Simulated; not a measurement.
Method: DFT PBE, scalar-relativistic, plane waves, PAW. Cutoff 420 eV, Γ-centred meshes of about 0.25 Å⁻¹ or finer for metals and 0.3 Å⁻¹ for insulators (2π included), Gaussian smearing. No spin polarisation.

A search over trial structures of CsRu4 gave this relaxed cell.

```yaml
crystal:
  lattice:
    - [2.09630, -3.62837, 0.00000]
    - [2.09630, 3.62837, 0.00000]
    - [0.00000, 0.00000, 8.69916]
  atoms:
    - { symbol: Cs, position: [0.00000, 0.00000, 0.00000] }
    - { symbol: Ru, position: [0.66670, 0.33330, 0.63179] }
    - { symbol: Ru, position: [0.33330, 0.66670, 0.36821] }
    - { symbol: Ru, position: [0.33330, 0.66670, 0.63179] }
    - { symbol: Ru, position: [0.66670, 0.33330, 0.36821] }
```

Wave vectors count in units of this cell's reciprocal vectors.

Question: Is this structure dynamically stable?

Answer: No. The phonons on a 2×2×1 q mesh of the computed 5-atom cell go imaginary, to 113i cm⁻¹ at q = (0.00, 0.00, 0.00). (Phonon run: 8×8×4 k mesh, Gaussian smearing of 0.10 eV.) With atoms moved at random and symmetry off, it falls by 17 meV/atom into P-3m1 (No. 164). Conventional cell: a = 4.119 Å, c = 8.818 Å. Cs is surrounded by 6 Ru at 3.89 Å, 6 Cs at 4.12 Å and 6 Ru at 4.13 Å; around Ru on its first site lie 4 Ru at 2.37–2.40 Å, 3 Ru at 3.57 Å and 3 Cs at 3.89 Å; around Ru on its second site lie 4 Ru at 2.37–2.40 Å, 3 Ru at 3.15 Å, 6 Ru at 4.12 Å and 3 Cs at 4.13 Å.

```cif
data_structure
_symmetry_space_group_name_H-M 'P-3m1'
_symmetry_Int_Tables_number 164
_cell_length_a 4.1192
_cell_length_b 4.1192
_cell_length_c 8.8183
_cell_angle_alpha 90.000
_cell_angle_beta 90.000
_cell_angle_gamma 120.000
_cell_volume 129.58
loop_
_atom_site_label
_atom_site_type_symbol
_atom_site_symmetry_multiplicity
_atom_site_Wyckoff_symbol
_atom_site_fract_x
_atom_site_fract_y
_atom_site_fract_z
_atom_site_occupancy
Cs1 Cs 1 a 0.00000 0.00000 0.00000 1
Ru1 Ru 2 d 0.66667 0.33333 0.65098 1
Ru2 Ru 2 d 0.33333 0.66667 0.61735 1
``` The phonon run warned that its eigensolver hadn't fully converged.

Phonons of metals hang on the k mesh and the smearing.

Wall times, where recorded: PBE cell relaxation (2 runs, 5 atoms), 81 s to 4 min each on 1 to 4 threads; PBE phonon run, 5.9 min on 3 threads. They ran on Arm Neoverse V2. Launch command of the longest: `dft run input.yaml --threads 3 --pin off --max-ram 7680MiB --backend cpu --events-out ev --progress --plain --runs-dir out`. This isn't a like-for-like benchmark. The hosts were shared, and the program was a development build.
